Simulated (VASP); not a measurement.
ZnS, 2 atoms in the cell. The cell holds a slab with vacuum, 2 atoms: a = 3.792 Å, b = 3.851 Å, c = 28.000 Å, α = 90.00°, β = 90.00°, γ = 119.50°. The cell was built by a generator and needn't be a form met in nature. The cell isn't the ideal one: strain along x -0.020, atoms relaxed.

| Item | Value |
| --- | --- |
| Program | VASP 6.6.1 |
| Task | relaxation of the atoms |
| Functional | PBE |
| Dispersion | D3(BJ) |
| Potentials or basis | VASP PAW PBE potentials, release 64 (Zn, S) |
| Cutoff | 520 eV |
| k mesh | 9 × 9 × 1 |
| Occupations | gaussian, width 0.02 eV |
| Spin | no spin polarisation |
| Dipole correction | yes |
| Further INCAR settings | ALGO = Fast; EDIFF = 1e-06; IBRION = 2; EDIFFG = -0.01; NSW = 60 |

Potentials or basis: VASP PAW PBE potentials, release 64 (Zn, S).

Command:

```console
$ cat potpaw_PBE.64/Zn/POTCAR potpaw_PBE.64/S/POTCAR > POTCAR
$ mpirun -np 1 vasp_std > vasp.out
```

Hardware: 1 thread of Intel(R) Xeon(R) 6975P-C (Granite Rapids), with other jobs on the host.

Problem. Estimate the wall time of this run.

Solution. Run time: 3.2 min on 1 thread of Intel(R) Xeon(R) 6975P-C (Granite Rapids) (shared host), peak memory 0.51 GiB. Counts: scf iterations 35, k points 25, ion steps 3.
